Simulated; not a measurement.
Start of a relaxation of Ti₃RuO₈:

```
Ti Ru O
1.0
     3.69917    0.00000    0.00000
     0.00000    3.69917    0.00000
     0.00000    0.00000    9.40310
Ti Ru O
3 1 8
Direct
  0.00000 0.50000 0.25000
  0.50000 0.00000 0.75000
  0.50000 0.50000 0.00000
  0.00000 0.00000 0.50000
  0.00000 0.00000 0.70715
  0.50000 0.50000 0.20715
  0.00000 0.50000 0.45715
  0.50000 0.00000 0.95715
  0.00000 0.00000 0.29285
  0.50000 0.50000 0.79285
  0.00000 0.50000 0.04285
  0.50000 0.00000 0.54285
```

The calculation used DFT PBE, scalar-relativistic, plane waves, PAW. Cutoff 420 eV, Gaussian smearing, Γ-centred meshes. Cell and atoms relax first on a coarse mesh and then on a finer one. In between, the cell is made exact in the group found at 0.06 Å. In metals the finer mesh still leaves noise of several meV/atom or more. The steps can't lower the symmetry of their start, moments included. Collinear spin, starting moments 1 -1 1 -1 0 0 0 0 0 0 0 0 μB in the order of the atoms; they died out on the coarse mesh, so the last step has no spin.

A guess keeps its type if space group and coordination stay and the shape of the cell changes little (axis ratios within about 15 %, angles within 6°); the volume may change.

Task: Does it keep its structure type, or change into something else?

Result: It keeps its type. The symmetry stays P-4m2 (No. 115). The volume per atom grows by 10.7 %, from 10.7 to 11.9 Å³. The shortest distance goes from 1.89 Å (Ru–O and Ti–O) to 1.94 Å (Ti–O). The ratio c/a of the conventional cell changes by a factor of 1.03. Counting neighbours within 15 % of an atom's shortest distance, the start has O 3, Ru 6, Ti 6 and the end O 3, Ru 6, Ti 6.

The last run used a 10×10×4 mesh (in the run's order of axes) for its 12-atom cell and Gaussian smearing of 0.10 eV. A later test with randomly moved atoms came back to the same energy, though modes that don't fit the test's cell weren't probed.

Wall time of the runs with 12 atoms in the input, where recorded: PBE single point, 32 s; PBE cell relaxation (2 runs), 80 s to 3.5 min each. They ran on 4 threads of Arm Neoverse V1. Launch command: `dft run input.yaml --threads 4 --pin off --max-ram 8192MiB --backend cpu --events-out ev --progress --plain --runs-dir out`. This isn't a like-for-like benchmark. The hosts were shared, and the program was a development build.
